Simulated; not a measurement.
Two states of TiO

```xyz
4
Lattice="4.4565 2.2282 2.2282 2.2282 4.4565 2.2282 2.2282 2.2282 4.4565" Properties=species:S:1:pos:R:3 pbc="T T T"
Ti    0.0000    0.0000    0.0000
Ti    4.4565    4.4565    4.4565
O     2.2282    2.2282    2.2282
O     6.6847    6.6847    6.6847
```

Level: r2SCAN; 500 eV; 7×7×7 Γ-centred mesh; fermi-dirac occupations (width 0.0207 eV); the program, fixed geometry.

State A: no moments (collinear spin). State B: Ti1 up, Ti2 down (collinear spin).

Problem. Compare the two self-consistent states.

Solution. State B is lower by 72.8 meV an atom at zero smearing.

```tsv
state	free energy (meV/atom)	largest moment in a small sphere (μB)	net moment (μB/cell)	gap on mesh (eV)	pressure (GPa)	largest force (eV/Å)
A	72.8	0.00	0.00	metal	-24.7	0.00
B	0.0	1.10	0.00	metal	-16.8	0.00
```

Origin: a known structure type with other elements, at an estimated volume, so it need not be a known compound. Caveats: the k mesh is coarse if the cell is a metal; atoms or cell far from equilibrium; correlation that this level lacks may open a gap in such a compound.

Time and hardware: of two timed runs behind this (inputs of 4 atoms), the shorter needed 33 s of wall time and the longer 60 s, on one thread (processor not recorded). The program was a development build.
